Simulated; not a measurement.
## Kick test of a cell of Zn2Cd3Se5

It was reached by relaxing an invented guess, and it needn't be the stable form of this composition.

All numbers below come from DFT PBE, scalar-relativistic, plane waves, PAW. Cutoff 420 eV; k points 10×10×10 on the computed 10-atom cell (Γ-centred); Gaussian smearing, width 0.02 eV; no spin polarisation.

The cell below (10 atoms, space group I-4m2 (No. 119)) is relaxed within its symmetry.

```yaml
crystal:
  lattice:
    - [-2.11525, 2.11525, 15.15741]
    - [2.11525, -2.11525, 15.15741]
    - [2.11525, 2.11525, -15.15741]
  atoms:
    - { symbol: Zn, position: [0.59828, 0.59828, 0.00000] }
    - { symbol: Zn, position: [0.40172, 0.40172, 0.00000] }
    - { symbol: Cd, position: [0.19657, 0.19657, 0.00000] }
    - { symbol: Cd, position: [0.80343, 0.80343, 0.00000] }
    - { symbol: Cd, position: [0.00000, 0.00000, 0.00000] }
    - { symbol: Se, position: [0.14289, 0.64289, 0.50000] }
    - { symbol: Se, position: [0.75000, 0.25000, 0.50000] }
    - { symbol: Se, position: [0.35711, 0.85711, 0.50000] }
    - { symbol: Se, position: [0.94633, 0.44633, 0.50000] }
    - { symbol: Se, position: [0.55367, 0.05367, 0.50000] }
```

For the test it was strained at random (σ = 1.5 % a component), the atoms were moved at random (σ = 0.15 Å), and all was relaxed again on a coarse 4×4×4 mesh (in the run’s order of axes) with 0.10 eV smearing, with no symmetry imposed.

Q: What happens?

A: It returns, within 1 meV/atom of the unmoved cell on that mesh and with the same symmetry when read at 0.1 Å (P1 at 0.01 Å, so small strains and shifts remain). No instability shows in this cell; modes of other wave vectors, which need another repeat, aren't tested.

Wall times with 10 atoms in the input, where recorded: PBE single point, 18 s; PBE cell relaxation (2 runs), 5.2 to 11 min each. They ran on 4 threads of AMD EPYC (Zen 3). Launch command: `dft run input.yaml --threads 4 --pin off --max-ram 8192MiB --backend cpu --events-out ev --progress --plain --runs-dir out`. Each time covers all that its run computed. The hosts were shared with other jobs. The program was a development build.
